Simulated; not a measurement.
**What internal relaxation does to the elastic constants of Ga2PN**

Theory: DFT PBE, scalar-relativistic, plane waves, PAW. Cutoff 420 eV, 12×12×12 k-points (Γ-centred), Fermi-Dirac smearing of 0.15 eV. No spin polarisation.

Relaxed structure:
```
Ga P N
1.0
     1.77947    1.02737    5.89287
    -1.77947    1.02737    5.89287
     0.00000   -2.05475    5.89287
Ga P N
2 1 1
Direct
  0.01062 0.01062 0.01062
  0.48732 0.48732 0.48732
  0.87632 0.87632 0.87632
  0.37575 0.37575 0.37575
```

The cell was built by swapping an element in a database structure (itself possibly hypothetical) and relaxing; it need not be the stable form of this composition. In a metal, frequencies and elastic constants depend on the k mesh and the smearing, soft modes and shear constants most. Spin polarisation was left out, and a magnetic state may lie lower. A semilocal functional can close a gap that the real compound has.

Clamped-ion constants (GPa, Voigt order; atoms follow the strain homogeneously):
```
207.5  51.7  40.8 -33.1   0.0   0.0
 51.7 207.5  40.8  33.1   0.0   0.0
 40.9  40.9 263.6   0.0   0.0   0.0
-33.2  33.2   0.0  66.4   0.0   0.0
  0.0   0.0   0.0   0.0  66.4 -33.2
  0.0   0.0   0.0   0.0 -33.1  77.9
```

What are the constants once the atoms relax in each strained cell?

Answers

C11 = 172.6, C12 = 61.5, C13 = 51.7, C14 = -17.8, C22 = 172.6, C23 = 51.7, C24 = 17.8, C33 = 228.2, C44 = 52.6, C55 = 52.6, C56 = -17.8, C66 = 55.6 GPa; the others vanish.
The Voigt shear modulus goes from 78.5 to 59.4 GPa and the Voigt bulk modulus from 105.0 to 100.4 GPa. Relaxation subtracts ΛᵀK⁻¹Λ/V, with Λ the forces that a strain puts on the atoms and K the zone-centre force constants. At a stable cell this can only lower the diagonal constants, and it acts only for strains that share their symmetry with an optical mode; elsewhere, and where the coupling is weak, the constants hardly move.

Cost: 2 runs of about 46 core-minutes in all, on AMD EPYC 9B45 (Zen 5), Arm Neoverse V1 (shared hosts).